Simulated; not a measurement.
# NiCl2, rutile type: relaxing cell and atoms

The start is NiCl2, rutile type, a borrowed structure type, volume estimated. Where does it settle when we relax cell and atoms, and what is it like there?

Computed, not measured: unnamed code, DFT, r2SCAN, collinear spin, plane waves, PAW.

## (1) The structure

It takes space group P4_2/mnm (No. 136, tetragonal). The conventional cell has a = 5.660 Å, b = 5.660 Å, c = 3.721 Å, α = 90.00°, β = 90.00°, γ = 90.00°. Ni (site symmetry mmm) is surrounded by 6 Cl at 2.43 Å. Cl (site symmetry m2m) is surrounded by 3 Ni at 2.43 Å.

Coordinates:

```
CELL_PARAMETERS angstrom
5.66050 0.00000 0.00000
0.00000 5.66050 0.00000
0.00000 0.00000 3.72094
ATOMIC_POSITIONS crystal
Ni 0.00000 0.00000 0.00000
Ni 0.50000 0.50000 0.50000
Cl 0.30400 0.30400 0.00000
Cl 0.69600 0.69600 0.00000
Cl 0.80400 0.19600 0.50000
Cl 0.19600 0.80400 0.50000
```

The first density is read from a saved solution for the starting cell.

## (2) The relaxation

input.yaml reads:

```yaml
crystal:
  lattice:
    - [5.66049598, 0.0, 0.0]
    - [0.0, 5.66049598, 0.0]
    - [0.0, 0.0, 3.72093652]
  atoms:
    - { symbol: Ni, position: [0.0, 0.0, 0.0], spin: 2.0 }
    - { symbol: Ni, position: [0.5, 0.5, 0.5], spin: -2.0 }
    - { symbol: Cl, position: [0.304, 0.304, 0.0] }
    - { symbol: Cl, position: [0.696, 0.696, 0.0] }
    - { symbol: Cl, position: [0.804, 0.196, 0.5] }
    - { symbol: Cl, position: [0.196, 0.804, 0.5] }
kpoints:
  mp_grid: { grid: [4, 4, 6], shift: [0, 0, 0] }
magnetization:
  spin_polarized: true
scf:
  occupations: { method: gaussian, width: 0.0405 }
  lower_state_search: "off"
hamiltonian:
  pseudopotentials: { kind: paw }
  xc: r2scan
basis:
  ecutwfc: 500
  fft_grid_basis: typed
relax:
  max_steps: 60
  cell: { p_target: 0.0 }
  f_tol: 0.03
output:
  forces: true
  stress: true
  eigenvalues: true
  bader: true
  populations: true
  elf: true
  write_potential: true
  volumetric_format: npy
  dos:
    e_range: [-12, 8]
    de: 0.05
    projected: { site_lists: { Cl: [Cl], Ni: [Ni] } }
  write_density: true
checkpoint:
  read: saved_state
```

Launch:

```
$ dft run input.yaml --threads 2 --pin off --max-ram 4096MiB --backend cpu --events-out ev --progress --plain --runs-dir out
```

What it wrote, cut to the lines that bear on the results:

```text
Warning: RAYON_NUM_THREADS=2 ignored (pool sized by the plan → 2); use --threads N
[...]
Pseudopotentials: kind: paw
Pseudopotential: Ni, paw, valence charge 18, recommended cutoff 500 eV (meta_gga), Ni.paw
Pseudopotential: Cl, paw, valence charge 7, recommended cutoff 500 eV (meta_gga), Cl.paw
Functional definition: r2SCAN
[...]
Crystal: 6 atoms, lattice volume = 119.223 Å³
Basis set: ecut = 500 eV, 3033 PW (Γ), exchange–correlation on 180×180×120 points (64 copies of the dense FFT grid, shifted against one another)
Bands: 41, of which v1, the nominal top of the filled ones, is band 32 counted from 1 (31 counted from 0)
Symmetry: 8 space group operations
Space group: Cmmm (ITA 65), of the structure as read, at distance tolerance 4.9e-5 Å
Magnetic group: BNS 136.498 (UNI 1158), of the structure as read, at distance tolerance 4.9e-5 Å
k-points: 28 of 96
[...]
Starting moments: Σ|m| = 4 μB on 2 of 6 sites; this step starts from the density that it was given
[...]
SCF iter   1: F=-16030.479063 eV  HF=-16028.511856 eV  |F-HF|=1.97e0  |Δ(HF+E_count)|=         —  Δρ=1.95e-2 (↑1.95e-2 ↓1.93e-2)  dr2=5.37e-2  dr2_τ=1.11e-2  dr2_m=2.08e-1  M=0.000 μB ∫|m|=3.682 μB  β_m=0.30  ethr=8.33e-5  ⟨swp⟩=2.5  Hψ=14265  notcnv=0
[...]
spin=Collinear: Resta preconditioning applied to the charge; magnetization (m = ρ↑ − ρ↓) channel mixes plain (no charge-response kernel on spin).
[...]
spin-set hold released at iteration 7 (site moments contracting): the magnetisation degrees of freedom join the quasi-Newton model from the next iteration; the mixer history was flushed
[...]
relax step   1: F+E_penalty+E_count = -16030.58355870 eV  Δ(F+E_penalty+E_count) = +0.000e0 eV  max|allowed force component| = 3.044e-2 eV/Å  Δτ_max = 0.0000 Å  P = -2.859 GPa  Ω = 119.223 Å³  (13 SCF iters, dr2 threshold 1.00e-7 eV, accepted)
[...]
relax step   2: F+E_penalty+E_count = -16030.65602031 eV  Δ(F+E_penalty+E_count) = -7.246e-2 eV  max|allowed force component| = 1.620e-1 eV/Å  Δτ_max = 0.0286 Å  P = -1.204 GPa  Ω = 115.903 Å³  energy of the carried Pulay correction = +1.395e-3 eV  (9 SCF iters, dr2 threshold 6.00e-7 eV, accepted)
[...]
spin=Collinear: Resta preconditioning applied to the charge; magnetization (m = ρ↑ − ρ↓) channel mixes plain (no charge-response kernel on spin).
[...]
SCF iter   5: F=-16030.675340 eV  HF=-16030.675340 eV  |F-HF|=1.75e-7  |Δ(HF+E_count)|=   5.53e-5  Δρ=2.02e-4 (↑2.02e-4 ↓2.02e-4)  dr2=6.10e-5  dr2_τ=5.32e-7  dr2_m=2.74e-5  M=0.000 μB ∫|m|=3.670 μB  β_m=0.30  ethr=2.85e-7  ⟨swp⟩=2.0  Hψ=3847  notcnv=0  κ⁻¹=4.5e-4(r=4)
```

## (3) The log goes on

The log, continued:

```text
SCF iter   6: F=-16030.675349 eV  HF=-16030.675346 eV  |F-HF|=2.55e-6  |Δ(HF+E_count)|=   6.23e-6  Δρ=3.58e-5 (↑3.57e-5 ↓3.58e-5)  dr2=4.52e-6  dr2_τ=4.44e-8  dr2_m=1.09e-7  M=0.000 μB ∫|m|=3.671 μB  β_m=0.30  ethr=9.53e-8  ⟨swp⟩=2.0  Hψ=3648  notcnv=0  κ⁻¹=1.3e-5(r=5)
SCF iter   7: F=-16030.675349 eV  HF=-16030.675348 eV  |F-HF|=2.15e-7  |Δ(HF+E_count)|=   2.38e-6  Δρ=3.82e-5 (↑3.82e-5 ↓3.82e-5)  dr2=3.15e-6  dr2_τ=3.02e-8  dr2_m=1.26e-7  M=0.000 μB ∫|m|=3.671 μB  β_m=0.30  ethr=7.07e-9  ⟨swp⟩=2.0  Hψ=3886  notcnv=0  κ⁻¹=8.8e-6(r=6)
SCF iter   8: F=-16030.675349 eV  HF=-16030.675349 eV  |F-HF|=3.03e-7  |Δ(HF+E_count)|=   8.08e-7  Δρ=2.15e-5 (↑2.14e-5 ↓2.15e-5)  dr2=1.09e-6  dr2_τ=7.28e-9  dr2_m=2.03e-8  M=0.000 μB ∫|m|=3.671 μB  β_m=0.30  ethr=4.93e-9  ⟨swp⟩=2.4  Hψ=3624  notcnv=0  κ⁻¹=5.0e-6(r=7)
SCF iter   9: F=-16030.675350 eV  HF=-16030.675350 eV  |F-HF|=5.61e-8  |Δ(HF+E_count)|=   5.96e-7  Δρ=9.76e-6 (↑9.76e-6 ↓9.74e-6)  dr2=2.18e-7  dr2_τ=1.27e-9  dr2_m=3.34e-8  M=0.000 μB ∫|m|=3.671 μB  ethr=9.37e-10  ⟨swp⟩=11.1  Hψ=18852  notcnv=0
SCF 3 converged in 9 iterations: F = -16030.675350 eV  dr2 = 2.18e-7
relax step   3: F+E_penalty+E_count = -16030.67534969 eV  Δ(F+E_penalty+E_count) = -1.933e-2 eV  max|allowed force component| = 4.274e-2 eV/Å  Δτ_max = 0.0176 Å  P = +0.339 GPa  Ω = 113.644 Å³  energy of the carried Pulay correction = +2.368e-3 eV  (9 SCF iters, dr2 threshold 6.00e-7 eV, accepted)
[... 12 lines left out ...]
relax step   4: F+E_penalty+E_count = -16030.67785482 eV  Δ(F+E_penalty+E_count) = -2.505e-3 eV  max|allowed force component| = 7.183e-3 eV/Å  Δτ_max = 0.0085 Å  P = +0.070 GPa  Ω = 114.394 Å³  energy of the carried Pulay correction = +2.043e-3 eV  (6 SCF iters, dr2 threshold 5.53e-7 eV, accepted)
[... 13 lines left out ...]
relax step   5: F+E_penalty+E_count = -16030.67787174 eV  Δ(F+E_penalty+E_count) = -1.693e-5 eV  max|allowed force component| = 1.691e-4 eV/Å  Δτ_max = 0.0019 Å  P = +0.002 GPa  Ω = 114.580 Å³  energy of the carried Pulay correction = +1.963e-3 eV  (7 SCF iters, dr2 threshold 1.98e-8 eV, accepted)
Basis set: ecut = 500 eV, 2921 PW (Γ), exchange–correlation on 180×180×108 points (64 copies of the dense FFT grid, shifted against one another)
Initial wavefunctions: pseudopotential atomic-orbital guess (no wavefunctions were taken with the density)
iter 1 solved again at ethr=2.20e-7 eV; its pass at ethr=3.10e-3 eV (dr2=1.41e-4 eV) is discarded
SCF iter   1: F=-16030.676384 eV  HF=-16030.676272 eV  |F-HF|=1.12e-4  |Δ(HF+E_count)|=         —  Δρ=6.41e-5 (↑6.41e-5 ↓6.41e-5)  dr2=2.22e-6  dr2_τ=1.49e-6  dr2_m=9.12e-7  M=0.000 μB ∫|m|=3.677 μB  β_m=0.30  ethr=2.20e-7  ⟨swp⟩=3.3  Hψ=16969  notcnv=0  defer=1
preconditioner: auto → Resta (q_TF=auto, 2.476 Å⁻¹)  ε∞=5.1  [insulator: Δε(μ)=1.718 eV  Ē_g=11.822 eV  σ=0.041 eV  W_gap=1.00  n_scr=38 (ndim 8)  ℏωp=24.0 eV  f_vac=0.065  D(μ)=0.00/eV (n_scr^D=0)  ε∞_Penn≈5.1]
spin=Collinear: Resta preconditioning applied to the charge; magnetization (m = ρ↑ − ρ↓) channel mixes plain (no charge-response kernel on spin).
SCF iter   2: F=-16030.676387 eV  HF=-16030.676350 eV  |F-HF|=3.70e-5  |Δ(HF+E_count)|=   7.78e-5  Δρ=5.40e-5 (↑5.40e-5 ↓5.40e-5)  dr2=3.51e-6  dr2_τ=5.93e-7  dr2_m=4.20e-7  M=0.000 μB ∫|m|=3.677 μB  β_m=0.30  ethr=3.47e-9  ⟨swp⟩=2.0  Hψ=4096  notcnv=0  defer=1  κ⁻¹=1.0e0(r=1)
SCF iter   3: F=-16030.676387 eV  HF=-16030.676359 eV  |F-HF|=2.84e-5  |Δ(HF+E_count)|=   8.80e-6  Δρ=4.72e-5 (↑4.72e-5 ↓4.72e-5)  dr2=2.67e-6  dr2_τ=4.55e-7  dr2_m=3.20e-7  M=0.000 μB ∫|m|=3.677 μB  β_m=0.30  ethr=3.47e-9  ⟨swp⟩=1.0  Hψ=2295  notcnv=0  defer=1  κ⁻¹=3.1e-2(r=2)
SCF iter   4: F=-16030.676388 eV  HF=-16030.676388 eV  |F-HF|=5.26e-8  |Δ(HF+E_count)|=   2.89e-5  Δρ=5.92e-6 (↑5.92e-6 ↓5.91e-6)  dr2=3.03e-8  dr2_τ=8.27e-10  dr2_m=2.10e-8  M=0.000 μB ∫|m|=3.677 μB  β_m=0.30  ethr=3.47e-9  ⟨swp⟩=2.0  Hψ=4057  notcnv=0  defer=1  κ⁻¹=1.2e-4(r=3)
SCF iter   5: F=-16030.676388 eV  HF=-16030.676388 eV  |F-HF|=2.37e-8  |Δ(HF+E_count)|=   4.06e-8  Δρ=4.08e-6 (↑4.07e-6 ↓4.08e-6)  dr2=1.44e-8  dr2_τ=3.87e-10  dr2_m=1.05e-8  M=0.000 μB ∫|m|=3.676 μB  β_m=0.30  ethr=4.73e-11  ⟨swp⟩=2.0  Hψ=3313  notcnv=0  defer=1  κ⁻¹=9.9e-5(r=4)
SCF iter   6: F=-16030.676388 eV  HF=-16030.676388 eV  |F-HF|=1.53e-8  |Δ(HF+E_count)|=   1.46e-8  Δρ=1.15e-6 (↑1.15e-6 ↓1.15e-6)  dr2=1.44e-9  dr2_τ=2.29e-10  dr2_m=6.01e-10  M=0.000 μB ∫|m|=3.676 μB  β_m=0.30  ethr=2.25e-11  ⟨swp⟩=2.0  Hψ=4087  notcnv=0  defer=1  κ⁻¹=5.5e-5(r=5)
SCF iter   7: F=-16030.676388 eV  HF=-16030.676388 eV  |F-HF|=1.80e-10  |Δ(HF+E_count)|=   1.54e-8  Δρ=5.93e-7 (↑5.89e-7 ↓5.93e-7)  dr2=8.99e-10  dr2_τ=1.10e-11  dr2_m=1.10e-10  M=0.000 μB ∫|m|=3.676 μB  β_m=0.30  ethr=2.25e-12  ⟨swp⟩=2.0  Hψ=4087  notcnv=0  defer=1  κ⁻¹=1.7e-5(r=6)
SCF iter   8: F=-16030.676388 eV  HF=-16030.676388 eV  |F-HF|=1.64e-11  |Δ(HF+E_count)|=  4.31e-10  Δρ=2.65e-7 (↑2.64e-7 ↓2.65e-7)  dr2=1.49e-10  dr2_τ=8.52e-13  dr2_m=1.57e-11  M=0.000 μB ∫|m|=3.676 μB  β_m=0.30  ethr=1.40e-12  ⟨swp⟩=2.1  Hψ=3359  notcnv=0  defer=1  κ⁻¹=1.7e-6(r=7)
SCF iter   9: F=-16030.676388 eV  HF=-16030.676388 eV  |F-HF|=2.55e-11  |Δ(HF+E_count)|=  3.64e-12  Δρ=1.96e-7 (↑1.96e-7 ↓1.96e-7)  dr2=8.01e-11  dr2_τ=5.75e-13  dr2_m=8.13e-12  M=0.000 μB ∫|m|=3.676 μB  β_m=0.30  ethr=1.00e-12  ⟨swp⟩=5.3  Hψ=8815  notcnv=0  κ⁻¹=1.7e-7(r=8)
SCF iter  10: F=-16030.676388 eV  HF=-16030.676388 eV  |F-HF|=3.64e-12  |Δ(HF+E_count)|=  4.18e-11  Δρ=2.66e-8 (↑2.66e-8 ↓2.65e-8)  dr2=1.69e-12  dr2_τ=2.43e-14  dr2_m=6.55e-14  M=0.000 μB ∫|m|=3.676 μB  ethr=1.00e-12  ⟨swp⟩=5.0  Hψ=9658  notcnv=0
SCF 6 converged in 10 iterations: F = -16030.676388 eV  dr2 = 1.69e-12
relax step   6: F+E_penalty+E_count = -16030.67638760 eV  Δ(F+E_penalty+E_count) = +1.484e-3 eV  max|allowed force component| = 2.658e-4 eV/Å  Δτ_max = 0.0000 Å  P = -0.011 GPa  Ω = 114.580 Å³  stress off target by 2.26e-2 GPa  SCF on the basis re-selected at this cell (its energy is not comparable with the rows above)  (10 SCF iters)
basis re-selected at this cell: Δ(F+E_penalty+E_count) = +1.484e-3 eV, ΔP = -0.012 GPa vs the last step (what re-selecting the basis moved, of the pressure what is left beyond the Pulay correction that the steps carried, after the strain that the cell walked since its last selection, with what the two solves' SCF thresholds leave and, on support functions, any second-order correction that the steps lacked; it is no measure of the basis error at this ecutwfc). The dense FFT grid was sized anew with the basis: this SCF ran on 45×45×27 points, the steps before it on 45×45×30, so part of this shift can come from that change (see relax.cell in the input reference). This SCF's stress stands 2.26e-2 GPa from its target on what of the cell is left free (relax.cell.stress_tol is 5.00e-2 GPa) and its largest allowed force component is 2.66e-4 eV/Å (relax.f_tol is 3.00e-2 eV/Å): within both
SCF converged after 10 iterations
Stability not checked: this state was not tested for a lower state beside it, because the mixer in use, unlike msr1, does not test its closes by its own steps (another_mixer; see scf.mixing.algorithm and scf.lower_state_search)
Magnetization: 0.0000 μB (32.0000 up, 32.0000 down)
Absolute magnetization: 3.6743 μB (∫|ρ↑−ρ↓|, with the PAW one-centre terms)
Spin contamination: 1.8887 ħ² per cell (⟨S²⟩ above its minimum at these occupations)
Per-site moments (μB) at R_I (Å): [(1.5637386645222793, 0.9784784925578163), (-1.5637386443055374, 0.9784784927363296), (-0.0474873244326605, 0.9784784927363298), (-0.047487324432660204, 0.9784784927363296), (0.04748731755744513, 0.9784784925578163), (0.047487317557445057, 0.9784784925578163)]
Free energy (F): -16030.676388 eV
Harris-Foulkes:  -16030.676388 eV  (|F-HF|=3.64e-12)
Internal energy: -16030.676388 eV  (E = F + TS)
E sigma→0 (E₀):  -16030.676388 eV
Fermi energy:    6.202866 eV
--- Per-component energies (eV) ---
  E_band       = -1093.243045
  E_kinetic    = 1193.958539
  E_local      = -11323.221449  (includes V_loc(G=0)·N_el)
  E_nonlocal   = 1408.199123
  E_hartree    = 4729.158213
  E_xc         = -568.291134
  E_vxc        = -761.427853  (∫ρ·V_xc dr)
  E_paw        = -5962.211078  (= ΣΔE_a)
  E_vpaw       = -1112.022173  (= ΣTr[D̂ρ^β])
  E_aug_tail   = 0.000633  (compensation charges beyond the density's cutoff)
  E_vtau       = 42.953813  (kinetic-family band-sum trace: ∫τ·v_τ [+ j·A + Jᵃ·Aᵃ] dr)
  E_ewald      = -5507.123469
  E_core_change = -1.145764  (= ΣΔE_core)
  E_smearing   = -0.000000  (= −TS)
  E_closure    = -0.000000  (closes the sum)
  Σ components = -16030.676388   (vs F -16030.676388, Δ=0.00e0)
--- Forces (eV/Å), atoms counted from 1 ---
  atom   1  Ni     0.00000000    -0.00000000     0.00000000
  atom   2  Ni     0.00000000     0.00000000     0.00000000
  atom   3  Cl     0.00026530     0.00026530     0.00000000
  atom   4  Cl    -0.00026530    -0.00026530     0.00000000
  atom   5  Cl     0.00026583    -0.00026583     0.00000000
  atom   6  Cl    -0.00026583     0.00026583     0.00000000
  max |Σ_I F_I| component: 0.00e0 eV/Å
--- Stress (GPa, compression-positive) ---
       -0.004537      -0.000002       0.000000
       -0.000002      -0.004537       0.000000
        0.000000       0.000000      -0.022641
  P = ⅓ Tr σ = -0.0106 GPa (-0.106 kbar)
--- Band table (eV; the first three rows and the last of 56) ---
  k-point 0 ↑: bands = ["-102.8207", "-99.9473", "-61.7354", "-61.7221", "-61.6778", "-58.9878", "-58.9754", "-58.9349", "-10.6522", "-9.5097", "-9.4187", "-9.3441", "-0.8626", "0.6684", "0.8024", "1.1859", "1.8311", "1.8457", "2.4659", "2.4984", "2.8903", "3.3664", "3.4155", "3.4763", "3.8578", "3.9940", "4.4986", "4.5129", "4.5756", "4.5898", "5.0075", "5.3440", "7.5208", "7.8965", "10.4036", "12.4023", "12.7487", "12.8100", "13.5911", "14.2219", "16.6130"]
  k-point 1 ↑: bands = ["-102.8207", "-99.9472", "-61.7357", "-61.7220", "-61.6778", "-58.9882", "-58.9754", "-58.9348", "-10.5031", "-9.4698", "-9.3728", "-9.3392", "-0.6718", "0.7043", "0.7166", "1.3913", "1.7552", "1.7785", "2.1260", "2.4714", "2.7040", "3.2050", "3.3570", "3.4425", "3.5330", "3.5632", "4.4604", "4.5530", "4.6071", "4.6932", "4.7561", "4.9644", "7.4241", "7.6655", "11.0097", "13.2028", "13.2673", "13.8185", "13.9157", "15.0304", "16.4278"]
  k-point 2 ↑: bands = ["-102.8206", "-99.9472", "-61.7363", "-61.7220", "-61.6777", "-58.9889", "-58.9753", "-58.9347", "-10.1196", "-9.4061", "-9.3879", "-9.2783", "-0.1943", "0.5718", "0.7800", "1.1738", "1.5469", "1.5745", "1.9670", "2.2022", "2.4237", "2.7670", "2.8844", "3.3729", "3.4011", "3.6261", "4.1817", "4.4166", "4.4210", "4.4583", "4.5025", "4.9285", "7.2295", "7.5695", "11.4050", "13.2799", "14.3777", "15.5147", "15.5329", "15.9903", "16.0822"]
  k-point 27 ↓: bands = ["-102.8206", "-99.9472", "-61.7366", "-61.7220", "-61.6777", "-58.9893", "-58.9753", "-58.9347", "-9.6503", "-9.5771", "-9.3993", "-9.2843", "-0.3178", "-0.2463", "0.7751", "0.7938", "0.8679", "1.1452", "2.2079", "2.4339", "2.9576", "3.1735", "3.2631", "3.4837", "3.5894", "4.2405", "4.2408", "4.3567", "4.4072", "4.4267", "4.5154", "4.7489", "7.4089", "7.6199", "10.9168", "11.1594", "13.6470", "13.6791", "14.6726", "14.6933", "15.9051"]
--- Relaxed structure (5 steps of the walk, 5 accepted, 1 SCFs on fresh bases) ---
  F+E_penalty+E_count = -16030.67638760 eV   max|allowed force component| = 2.658e-4 eV/Å   (the final SCF, on the basis selected at the relaxed cell)
  cell:  # Å, volume = 114.5795 Å³
    - [5.685649642141993, 1.1226079704331743e-7, 0.0]
    - [1.1226079704331743e-7, 5.685649642141993, 0.0]
    - [0.0, 0.0, 3.5444327734736514]
  atoms:
    - { symbol: Ni, position: [-2.5538449311774636e-19, -5.1076898623549754e-20, 0.0] }
    - { symbol: Ni, position: [0.5, 0.5, 0.49999999999999994] }
    - { symbol: Cl, position: [0.30391154058294684, 0.30391154058294684, 0.0] }
    - { symbol: Cl, position: [0.6960884594170531, 0.6960884594170531, 0.0] }
    - { symbol: Cl, position: [0.8039115329205474, 0.19608846707945263, 0.49999999999999994] }
    - { symbol: Cl, position: [0.19608846707945263, 0.8039115329205474, 0.49999999999999994] }
--- Löwdin populations: 6 sites ---
  site symbol       q [e]    m [muB]
     0     Ni     16.9327     1.5222
     1     Ni     16.9327    -1.5222
     2     Cl      7.4616    -0.0745
     3     Cl      7.4616    -0.0745
     4     Cl      7.4616     0.0745
     5     Cl      7.4616     0.0745
  spilling = 0.004499 (of n_electrons = 64.000000)
--- Bader charges: 6 sites ---
  site symbol  charge [e]  shift [e]    m [muB]
     0     Ni      1.1381     0.0002     1.5590
     1     Ni      1.1381     0.0002    -1.5590
     2     Cl     -0.5690     0.0001    -0.0567
     3     Cl     -0.5691     0.0001    -0.0567
     4     Cl     -0.5691     0.0001     0.0567
     5     Cl     -0.5690     0.0001     0.0567
  estimated error of the sums over rays = 1.8e-4 e
```

Wall time 2.9 min (2 threads of Arm Neoverse V2, shared host); peak memory 0.84 GiB.

Relaxation path:

```csv
step,energy from step 1 (eV/cell),largest force component (eV/Å),pressure (GPa),volume (Å³)
1,0.0000,0.0304,-2.86,119.22
2,-0.0725,0.1620,-1.20,115.90
3,-0.0918,0.0427,0.34,113.64
4,-0.0943,0.0072,0.07,114.39
5,-0.0943,0.0002,0.00,114.58
6,-0.0928,0.0003,-0.01,114.58
```

Step 1 is the start. Step 6 repeats the geometry before on a plane-wave basis chosen anew for that cell, so the energy can jump there without any move; the table keeps such jumps.

| input's cell | before | after | change |
| --- | --- | --- | --- |
| a (Å) | 5.660 | 5.686 | +0.4 % |
| b (Å) | 5.660 | 5.686 | +0.4 % |
| c (Å) | 3.721 | 3.544 | -4.7 % |
| volume (Å³/atom) | 19.87 | 19.10 | -3.9 % |

## (4) States by energy

States per cell by energy window, from dos.tsv and pdos.tsv (tetrahedra; eV from the Fermi level):

```csv
from,to,total,up,down,Cl p,Ni d
-7.0,-6.0,2.16,1.08,1.08,1.58,0.24
-6.0,-5.0,5.37,2.68,2.68,3.22,1.90
-5.0,-4.0,5.99,3.00,3.00,4.34,1.45
-4.0,-3.0,7.25,3.62,3.62,4.23,2.88
-3.0,-2.0,8.83,4.41,4.41,3.50,5.19
-2.0,-1.0,10.20,5.10,5.10,5.08,5.01
-1.0,0.0,0.20,0.10,0.10,0.14,0.06
0.0,1.0,0.01,0.00,0.00,0.00,0.01
1.0,2.0,3.99,2.00,2.00,0.82,3.03
2.0,3.0,0.00,0.00,0.00,0.00,0.00
3.0,4.0,0.00,0.00,0.00,0.00,0.00
4.0,5.0,0.10,0.05,0.05,0.01,0.00
```

On the mesh the valence top lies at -0.86 eV and the conduction bottom at 0.86 eV on this scale.

## (5) Who holds the electrons, and the spin

Gathered by element (positive charge: electrons given up): Löwdin charges also hold the electrons that the projection spills.

```csv
element,atoms,Bader charge (e),Bader volume (Å³),Löwdin charge (e),"Bader moment, size (μB)"
Ni,2,+1.14,10.1,+1.07,1.56
Cl,4,-0.57,23.6,-0.46,0.06
```

Löwdin charges rest on a small set of atomic orbitals that misses 0.4 % of the electrons, so they need not add up to the cell's charge and can differ from Bader's even in sign.

The main site moments: Ni1 up, Ni2 down.

## (6) Fields in real space

Maps in the plane spanned by a and b at height 0.000 along c (axes of the input's cell), one cell: a runs left to right (17 points from zero), b bottom to top (17 points), 90° apart. These are the smooth PAW fields, not the true ones near the nuclei.

Valence density. Ten steps from '0' (0.00 e/Å³) to '9' (61.00 e/Å³), finer at the low end (step k begins (100^(k/10) - 1)/99 of the way up):
```
76200000000000025
32100000000111012
00000000001222100
00000000012322210
00000000012202210
00000000012223210
00000000001222100
00000000000111000
00001110000000000
00012221000000000
00123222100000000
00122022100000000
00122232100000000
00012221000000000
32101110000000012
75200000000000026
97300000000000037
```

Spin density, at every second point. Values in e/Å³, 9 rows by 9 columns:
```
 1.77  0.01  0.00  0.00  0.00  0.00  0.00  0.02  1.91
 0.00  0.00  0.00  0.00  0.00  0.00  0.03 -0.02  0.02
 0.00  0.00  0.00  0.00  0.00 -0.03  0.00  0.03  0.00
 0.00  0.00  0.00  0.00  0.00  0.00 -0.03  0.00  0.00
 0.00  0.00 -0.01  0.00  0.01  0.00  0.00  0.00  0.00
 0.00  0.01  0.02 -0.01  0.00  0.00  0.00  0.00  0.00
 0.00 -0.01  0.03  0.02 -0.01  0.00  0.00  0.00  0.00
-0.01  0.09 -0.01  0.01  0.00  0.00  0.00  0.00  0.01
 6.50 -0.01  0.00  0.00  0.00  0.00  0.00  0.00  1.77
```

Atoms within 0.2 Å of the plane, in fractions of a and b: Ni at (1.00, 1.00), Cl at (0.30, 0.30), Cl at (0.70, 0.70).

[end of part 1 of 2]
